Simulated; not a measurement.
CdS as a honeycomb monolayer, relaxed with r2SCAN: 6 runs, each a calculation of independent-particle optics. The sheet's in-plane cell has a = 4.223 Å, b = 4.223 Å (γ = 120.0°), and its outermost atoms lie 0.00 Å apart along the normal. Cd has 3 S at 2.44 Å; S has 3 Cd at 2.44 Å. Simulation only: spin-unpolarised, and no claim that this is the phase found in nature.

```yaml
crystal:
  lattice:
    - [4.22291, 0.00000, 0.00000]
    - [-2.11145, 3.65714, 0.00000]
    - [0.00000, 0.00000, 24.60000]
  atoms:
    - { symbol: Cd, position: [0.33333, 0.66667, 0.33330] }
    - { symbol: S, position: [0.66667, 0.33333, 0.33337] }
```
Two periodic directions, a and b.

On meshes this coarse, single peaks can be features of the mesh. No local fields, no excitons; the zone sum runs over the cells of the mesh, and ε∞ includes the bands left out of the spectrum. Up to four peaks are listed, those above 15 % of the tallest and inside the complete range; the four can differ from row to row. Rows marked drawn have settings drawn at random (some not listed).

```
functional  k mesh  broadening (eV)    scissors (eV)  range (eV)  settings  direct gap on the mesh before scissors (eV)  ε∞ xx  ε∞ yy  ε∞ zz  complete up to (eV)  tallest peaks of mean ε₂ (eV)
       PBE   6×6×1              0.1             0.00        0–13    chosen                                         1.67   1.96   1.96   1.35                 13.0            1.80 4.95 5.15 6.95
    r2SCAN   6×6×1              0.1             0.00        0–13    chosen                                         2.15   1.78   1.78   1.32                 13.0            2.30 5.45 7.45 7.95
       PBE   6×6×1              0.1  1.05 (to HSE06)        0–13    chosen                                         1.67   1.76   1.76   1.31                 13.0            2.85 6.00 6.20 8.00
    PBEsol   6×6×1             0.15             2.50        0–30     drawn                                         1.61   1.63   1.63   1.27                 30.0                 4.40 7.60 9.40
    PBEsol   6×6×1             0.15             0.00        0–10     drawn                                         1.61   2.01   2.01   1.34                 10.0                 2.00 5.00 7.00
       LDA   6×6×1             0.15             0.30      0.5–10     drawn                                         1.46   2.00   2.00   1.34                 10.0                 2.00 5.10 7.10
```

A sheet's ε refers to the whole height of the cell: ε − 1 falls as one over that height, zz lacks the depolarisation, and means are over the plane.

Spin-orbit coupling is left out.

Cost: 6 timed runs behind this (inputs of 2 atoms) took 16 to 62 s of wall time each (median 36 s), on 4 threads of Arm Neoverse V1. Launch command: `dft run input.yaml --threads 4 --pin off --max-ram 5529MiB --backend cpu --events-out ev --progress --plain --runs-dir out`. The hosts were shared, and the program was a development build.
